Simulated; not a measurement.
The elements of this relaxed trial crystal are hidden behind letters.

```
lattice vectors (Å)
   6.5333    0.0000    0.0000
   0.0000    6.5333    0.0000
   0.0000    0.0000    6.5333
fractional positions
X 0.0000 0.0000 0.0000
X 0.5000 0.0000 0.5000
X 0.5000 0.5000 0.0000
X 0.0000 0.5000 0.5000
Z 0.8762 0.1238 0.6238
Z 0.1238 0.8762 0.3762
Z 0.1238 0.6238 0.8762
Z 0.8762 0.3762 0.1238
Z 0.6238 0.8762 0.1238
Z 0.3762 0.1238 0.8762
Z 0.6238 0.6238 0.6238
Z 0.3762 0.3762 0.3762
```

Level of theory: DFT PBE, scalar-relativistic, plane waves, PAW. Cutoff 420 eV, Γ-centred 6×6×6 mesh (12-atom cell), Gaussian smearing of 0.10 eV, no spin polarisation.

* Space group: Pa-3 (No. 205)
* Conventional cell: a = 6.533 Å
* Volume per atom: 23.24 Å³
* Density: 6.29 g/cm³
* Formation energy: +0.02 eV/atom
* Gap on the 6×6×6 mesh of the 12-atom cell: 0 eV (the bands overlap slightly)

Energies are uncorrected and count from the elements' standard states at the same level.

**Question.** X is an s-block element of period 2 and Z is a p-block element of period 5. Which elements are they?

**Answer.** X = Be, Z = Te, so the formula is BeTe2, here in the pyrite type. Density times volume gives a mean mass of 6.29 × 23.24/1.6605 = 88.0 u per atom, and this set has 88.1 u. Among the elements that the hints allow, noble gases aside, only these give it. Be has 6 Te at 2.71 Å; Te is surrounded by 3 Be at 2.71 Å and 1 Te at 2.80 Å.

These runs have no spin–orbit coupling, which can matter for Te. The zero gap may come from the functional, which often closes small gaps, or the cell may be a true semimetal. Symmetry constrained the relaxation, so the result can be a saddle point. Another cell of the same search, in Ibam, lies 149 meV/atom lower, so this cell isn't the stable form at this level.

Cost: 3 of the runs behind this (PBE cell relaxation; inputs of 6 to 12 atoms) took 13 s to 2.4 min of wall time each, on one thread of AMD EPYC 9R45 (Zen 5). Launch command: `dft run input.yaml --threads 1 --pin off --max-ram 2560MiB --backend cpu --events-out ev --progress --plain --runs-dir out`. The hosts were shared, so the times are rough. The program was a development build.
